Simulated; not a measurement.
This is a single-point calculation with the program on InSb in the wurtzite structure; the level of theory is r2SCAN. The cell was relaxed with r2SCAN and then strained (isotropic +4.0 % on every length), with the atoms relaxed again with r2SCAN; k points keep the names of the unstrained zone.

The input:
```yaml
crystal:
  lattice:
    - [4.8097042622, 0.0, 0.0]
    - [-2.4048521311, 4.1653260757, 0.0]
    - [0.0, 0.0, 7.9144723316]
  atoms:
    - { symbol: In, position: [0.3333333333, 0.6666666667, 0.0003115897] }
    - { symbol: In, position: [0.6666666667, 0.3333333333, 0.5003115897] }
    - { symbol: Sb, position: [0.3333333333, 0.6666666667, 0.3746884103] }
    - { symbol: Sb, position: [0.6666666667, 0.3333333333, 0.8746884103] }
kpoints:
  mp_grid: { grid: [6, 6, 4] }
  band_path:
    path:
      - [0.0, 0.0, 0.0]
      - [0.5, 0.0, 0.0]
      - [0.3333333333, 0.3333333333, 0.0]
      - [0.0, 0.0, 0.5]
      - [0.5, 0.0, 0.5]
      - [0.3333333333, 0.3333333333, 0.5]
      - [0.0, 0.0, -0.05485]
    npoints: 1
hamiltonian:
  xc: r2scan
scf:
  occupations: { method: fermi_dirac, width: 0.02 }
  n_extra_bands: 5
output:
  forces: true
  stress: true
  eigenvalues: true
```

Command: `dft run input.yaml --threads 2 --pin off --max-ram 29491MiB --backend cpu --events-out ev --progress --plain --runs-dir out`. Wall time 8.4 s on 2 threads of AMD EPYC 7R13 Processor (Zen 3), on a shared host, load about 0.7 per core; peak host memory 0.85 GiB.

Output, abridged:
```
Functional definition: r2SCAN
  parameter k0 = 0.174
  parameter k1 = 0.065
  parameter a1 = 4.9479
  exchange = r2scan_x(k0 = k0, k1 = k1, a1 = a1)
  correlation = r2scan_c
Crystal: 4 atoms, lattice volume = 158.558 Å³
Basis set: ecut = 500 eV, 4007 PW (Γ)
Bands: 33, of which v1, the nominal top of the filled ones, is band 28 counted from 1 (27 counted from 0)
Symmetry: 12 space group operations
Space group: P63mc (ITA 186)
k-points: 21 of 144 (time reversal used)
preconditioner: auto → Resta (q_TF=auto, 2.294 Å⁻¹)  ε∞=2.8  [σ=0.020 eV  ℏωp=17.7 eV]
SCF converged after 6 iterations
Free energy (F): -24222.592078 eV
Internal energy: -24222.591676 eV  (E = F + TS)
E sigma→0 (E₀):  -24222.591877 eV
Entropy (-TS):   -0.000402 eV (-0.101 meV/atom)
Fermi energy:    5.433550 eV
--- Per-component energies (eV) ---
  E_band       = -644.439161
  E_kinetic    = 892.062759
  E_local      = -6796.683133
  E_nonlocal   = 1461.967957
  E_hartree    = 2912.661724
  E_xc         = -652.459784
  E_vxc        = -413.457998
  E_paw        = -17574.333798
  E_vpaw       = -1642.340888
  E_vtau       = 28.696879
  E_ewald      = -4468.750581
  E_core_change = 2.943166
  E_smearing   = -0.000402
--- Forces (eV/Å), atoms counted from 1 ---
  atom   1  In      0.00000      0.00000    -0.00001
  atom   2  In      0.00000      0.00000    -0.00001
  atom   3  Sb      0.00000      0.00000    -0.00004
  atom   4  Sb      0.00000      0.00000    -0.00004
--- Stress (GPa, compression-positive) ---
       -3.785890       0.000000       0.000000
        0.000000      -3.785890       0.000000
        0.000000       0.000000      -3.877215
  P = ⅓ Tr σ = -3.8163 GPa (-38.163 kbar)
```

bands.tsv, columns around the gap (it counts bands from 0):
```tsv
# k_distance	band_23	band_24	band_25	band_26	band_27	band_28	band_29	band_30	band_31
# fermi_ev = 5.433550
# [0, 0, 0] at k_distance = 0.000000
# [0.5, 0, 0] at k_distance = 0.754225
# [0.3333333333, 0.3333333333, 0] at k_distance = 1.189677
# [0, 0, 0.5] at k_distance = 2.146775
# [0.5, 0, 0.5] at k_distance = 2.901000
# [0.3333333333, 0.3333333333, 0.5] at k_distance = 3.336452
# [0, 0, -0.05485] at k_distance = 4.312414
# levels_relative_to = fermi_ev
0.000	-0.889	-0.889	-0.665	-0.094	0.000	0.000	0.386	3.081	3.081
0.754	-4.736	-2.806	-1.910	-1.569	-0.876	1.398	1.615	3.454	4.019
1.190	-5.149	-3.033	-2.064	-2.064	-1.890	2.525	3.286	3.286	4.879
2.147	-3.502	-0.501	-0.501	-0.501	-0.501	0.850	0.850	3.720	3.720
2.901	-5.289	-1.568	-1.568	-1.467	-1.467	1.108	1.108	2.832	2.832
3.336	-5.362	-2.557	-2.557	-1.250	-1.250	1.675	1.675	4.267	4.267
4.312	-0.883	-0.883	-0.826	-0.009	-0.009	0.052	0.392	3.091	3.091
```
In order the rows are Γ, M, K, A, L, H, Γ–A (0.11).

With r2SCAN the gap closes, the bands meeting at Γ. Edges are sought over the mesh and the listed points. At this geometry r2SCAN finds -3.82 GPa, compression counted positive: its own equilibrium volume is smaller.

No spin polarisation and no zero-point or thermal motion; the cell was built from a prototype and may be hypothetical.

No spin-orbit coupling is included; it can move band edges with weight on the heavy atoms by tenths of an eV.
